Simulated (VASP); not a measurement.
YH3O3, 14 atoms in the cell. It takes space group P6_3/m (No. 176, hexagonal). The conventional cell has a = 6.261 Å, b = 6.261 Å, c = 3.544 Å, α = 90.00°, β = 90.00°, γ = 120.00°. Y (site symmetry -6) has 9 O at 2.41 to 2.45 Å and 6 H at 2.76 Å as nearest neighbours. H (site symmetry m) is surrounded by 1 O at 0.97 Å. O (site symmetry m) is surrounded by 1 H at 0.97 Å. The cell comes from a database or a generator and needn't be the stable form of this composition.

* Program: VASP 6.6.1
* Task: electric field gradients
* Functional: PBE
* Potentials or basis: VASP PAW PBE potentials, release 64 (Y_sv, H, O)
* Cutoff: 520 eV
* k mesh: 5 × 5 × 7
* Occupations: fermi-dirac, width 0.02 eV
* Spin: no spin polarisation
* Dipole correction: no
* Further INCAR settings: ALGO = Normal; EDIFF = 1e-08; NBANDS = 45

Potentials or basis: VASP PAW PBE potentials, release 64 (Y_sv, H, O).

Command:

```console
$ cat potpaw_PBE.64/Y_sv/POTCAR potpaw_PBE.64/H/POTCAR potpaw_PBE.64/O/POTCAR > POTCAR
$ mpirun -np 1 vasp_std > vasp.out
```

Hardware: 1 thread of AMD EPYC 9R45 96-Core Processor (Zen 5), on a shared host.

Question: How long does it take, and how much memory?

Answer: Wall time 100 s on 1 thread of AMD EPYC 9R45 96-Core Processor (Zen 5), on a shared host, peak memory 0.27 GiB. Counts: scf iterations 19, k points 20.
